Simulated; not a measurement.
Rocksalt RbCl, relaxed with r2SCAN. Space group Fm-3m (No. 225), cubic; a = 6.612 Å in the conventional setting, 36.13 Å³ an atom. Rb has 6 Cl at 3.31 Å; Cl has 6 Rb at 3.31 Å.

The axes x, y and z are those of this cell:
```yaml
crystal:
  lattice:
    - [0.00000, 3.30581, 3.30581]
    - [3.30581, 0.00000, 3.30581]
    - [3.30581, 3.30581, 0.00000]
  atoms:
    - { symbol: Rb, position: [0.00000, 0.00000, 0.00000] }
    - { symbol: Cl, position: [0.50000, 0.50000, 0.50000] }
```

Unstrained: PBE gives a direct gap of 4.957 eV at Γ. r2SCAN gives a direct gap of 5.556 eV at Γ. The HSE06 gap is direct at Γ: 6.250 eV. Meshes: PBE 6×6×6, r2SCAN 6×6×6, HSE06 4×4×4. Strains are changes of length per length. After each strain the atoms were relaxed again with r2SCAN within the symmetry that the strain leaves, so tilts or polar shifts that break it weren't tested; points keep the names that they have in the unstrained zone. (Simulation; spin polarisation is off.)

Problem. One strain changed the r2SCAN stress by xx -0.77, yy -0.77, zz -0.19 GPa (compression positive) and the gap by -0.136 eV (PBE), -0.138 eV (r2SCAN), -0.145 eV (HSE06). Which kind of strain was it, and roughly how large?

Solution. Biaxial +1.98 % in x and y, z held. The pattern of the stress gives the kind; the size needs the stiffness, so it is an estimate.

Problem. One strain changed the r2SCAN stress by xx -0.23, yy -0.23, zz -1.43 GPa (compression positive) and the gap by -0.173 eV (PBE), -0.176 eV (r2SCAN), -0.184 eV (HSE06). Which kind of strain was it, and roughly how large?

Solution. Uniaxial +5.07 % along z, other directions held. The pattern of the stress gives the kind; the size needs the stiffness, so it is an estimate.

Problem. Apply isotropic +2.42 % on every length. How far does the gap move, against the unstrained cell?

Solution. PBE: the gap goes from 4.957 to 4.737 eV (-0.220 eV). r2SCAN: the gap goes from 5.556 to 5.337 eV (-0.219 eV). HSE06: the gap goes from 6.250 to 6.014 eV (-0.236 eV). The r2SCAN energy rises by 8.7 meV an atom.

The meshes of the hybrids are coarse, so their gaps aren't converged to the digits shown.

Wall times with 2 atoms in the input: PBE single point (4 runs), 0.85 to 3.1 s each; r2SCAN single point (4 runs), 1.9 to 7.7 s each; HSE06 single point (4 runs), 16 to 78 s each. They ran on 2 to 4 threads of AMD EPYC 7R13 (Zen 3), where recorded. Launch command of the longest: `dft run input.yaml --threads 4 --pin off --max-ram 3686MiB --backend cpu --events-out ev --progress --plain --runs-dir out`. Each time covers all that its run computed. Some hosts were shared, and the program was a development build.
